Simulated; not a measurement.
Structures of Mg3Au: which is lowest?

Plane-wave DFT with scalar-relativistic PAW potentials, cutoff 420 eV, Γ-centred meshes chosen by cell and gap, Gaussian smearing with energies taken to zero width. Every cell was relaxed (cell and atoms) in a run of its own, within the symmetry of its start. Functional: PBE.

Relaxed structures (starts from databases or built by putting these elements on another compound's sites):
A. Pm-3n, 8 atoms in the computed cell, a = 5.401 Å; sites (symmetry × multiplicity) Mg -4m.2 × 6, Au m-3. × 2; start: built
B. Pm-3m, 4 atoms in the computed cell, a = 4.267 Å; sites (symmetry × multiplicity) Mg 4/mm.m × 3, Au m-3m × 1; start: built
C. Fm-3m, 4 atoms in the computed cell, a = 6.741 Å; sites (symmetry × multiplicity) Mg -43m × 8 + m-3m × 4, Au m-3m × 4; start: built
D. I4/mmm, 4 atoms in the computed cell, a = 4.391 Å, c = 7.995 Å; sites (symmetry × multiplicity) Mg -4m2 × 4 + 4/mmm × 2, Au 4/mmm × 2; start: built

Problem. Rank them by energy. Could pressure change the order?

Solution.
```csv
structure,group,E − E(lowest) (meV/atom),V (Å³/atom),gap on mesh (eV)
B,Pm-3m,0.0,19.42,0.00
D,I4/mmm,14.8,19.27,0.00
C,Fm-3m,19.5,19.15,0.00
A,Pm-3n,45,19.70,0.00
```

B is lowest, 15 meV/atom under D. The two lowest differ in volume by under 3 %, too little for a first-order estimate of what pressure does to that pair (other pairs aren't weighed here); with rigid cells even 3 % in favour of the higher one would need about 4 GPa. Other structures may lie lower than all of these, and vibrations aren't counted.

Spin-orbit coupling is left out, which matters for the bands of heavy elements.

Timing: 4 timed runs behind this (PBE cell relaxation; inputs of 4 to 8 atoms) took 26 s to 3.4 min of wall time each, on one thread of Arm Neoverse V2. Launch command: `dft run input.yaml --threads 1 --pin off --max-ram 2560MiB --backend cpu --events-out ev --progress --plain --runs-dir out`. The hosts were shared, so the times are rough. The program was a development build.
